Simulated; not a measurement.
**AlB2-type BaB₂**

The computed numbers are results of PBE, scalar-relativistic (no spin polarisation) in a plane-wave PAW code at 420 eV, Γ-centred 12×12×8 mesh, 0.05 eV Gaussian smearing. The datasets are the program's generated set soft_2.

```yaml
crystal:
  lattice:
    - [3.25569, 0.00000, 0.00000]
    - [-1.62784, 2.81951, 0.00000]
    - [0.00000, 0.00000, 4.97889]
  atoms:
    - { symbol: Ba, position: [0.00000, 0.00000, 0.00000] }
    - { symbol: B, position: [0.33333, 0.66667, 0.50000] }
    - { symbol: B, position: [0.66667, 0.33333, 0.50000] }
```

The start was a prototype's sites filled with these elements, not a measured cell.

The run above is the reference. The same cell was run again with other input settings; several of them aren't fit for production, so the rows show the settings' effect and aren't properties of the material.

| keys changed | outcome | ΔE (meV/atom) | P (GPa) | gap on the mesh (eV) | cell moment (μB) | largest force component (eV/Å) | SCF iterations | rough core-seconds | new warnings |
| --- | --- | --- | --- | --- | --- | --- | --- | --- | --- |
| none (reference) | converged | 0.0 | 0.0 | metal | – | 0.000 | – | – | – |
| hamiltonian.xc: "pbe" → "revpbe"; scf.occupations.method: "gaussian" → "fermi_dirac"; scf.occupations.width: 0.05 → 0.2 | converged | – | 2.1 | metal | – | 0.000 | 6 | 7 | – |
| scf.eigensolver.kind: "davidson"; basis.precision: "f64"; scf.convergence.dr2_threshold: 1e-09 | converged | 0.0 | 0.0 | metal | – | 0.000 | 8 | 7 | stress scf threshold loose |
| scf.mixing.preconditioner: "local_kerker"; scf.lower_state_search: "standard" | converged | 0.0 | 0.0 | metal | – | 0.000 | 6 | 6 | – |

These changes also left energy (to 0.1 meV/atom), pressure, gap, moment and forces as in the reference: scf.mixing.preconditioner: "resta"; scf.initial_density.chi_scale: 0.1 | basis.xc_grid: 4 | basis.ecutrho_ratio: 4 → 12; scf.initial_density.chi_scale: 0.1.

ΔE is the energy with the smearing extrapolated to zero. It is left out where the change alters the Hamiltonian or the spin treatment. The varied runs start from atomic densities (corrected by the program's trained start where that serves), with the default search for lower states unless a row changes it.

Q: What happens with these changes: hamiltonian.dispersion: "d4"?

A: outcome converged, P (GPa) -2.8, gap on the mesh (eV) metal, largest force component (eV/Å) 0.000, SCF iterations 6, rough core-seconds 7.

Q: What happens with these changes: kpoints.mp_grid.grid: [12, 12, 8] → [8, 8, 5]; hamiltonian.dispersion: "d4"?

A: outcome converged, P (GPa) -2.5, gap on the mesh (eV) metal, largest force component (eV/Å) 0.000, SCF iterations 7, rough core-seconds 4.

The pair part of a dispersion correction pulls inward (a three-body part mostly pushes out), and in metals and ionic crystals with large ions it often overbinds.

1 further run (cut off, refused for memory, with changed atoms or starts, or in doubt) is left out.

Of the reference: These numbers lack spin–orbit coupling.
